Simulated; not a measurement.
# FeRe2Ge2P (P-4m2) at 2 levels of theory

One geometry, relaxed with PBE; plane waves with PAW potentials, scalar-relativistic. Collinear spin, ending at 1.3 μB a primitive cell. Gaps are the least over mesh and band path; pressure is positive in compression.

Space group P-4m2 (No. 115). a = 3.290 Å, b = 3.290 Å, c = 7.837 Å, α = 90.00°, β = 90.00°, γ = 90.00°
```tsv
atom	site	symmetry	x	y	z
Fe	1a	-4m2	0.0000	0.0000	0.0000
Re	2g	2mm.	0.5000	0.0000	0.7462
Ge	2g	2mm.	0.5000	0.0000	0.3997
P	1b	-4m2	0.5000	0.5000	0.0000
```

```csv
level,cutoff (eV),k mesh,gap (eV),pressure (GPa),largest moment (μB)
PBE,420,10×10×4,0,0.0,1.29
```

Problem. What comes out on the same cell with PBEsol?

Solution.
```
 level  cutoff (eV)   k mesh  gap (eV)  pressure (GPa)  largest moment (μB)
PBEsol          420  10×10×4         0            -7.3                 1.24
```

Spin-orbit coupling matters for the bands of heavy elements and is left out.

The structure comes from a generated guess; another structure or a mixture of phases may lie lower.

Run times: 4 of the runs behind this (inputs of 6 atoms) needed 4 to 7.4 min of wall time each, on one thread of Arm Neoverse V2. The hosts were shared with other jobs. The program was a development build.
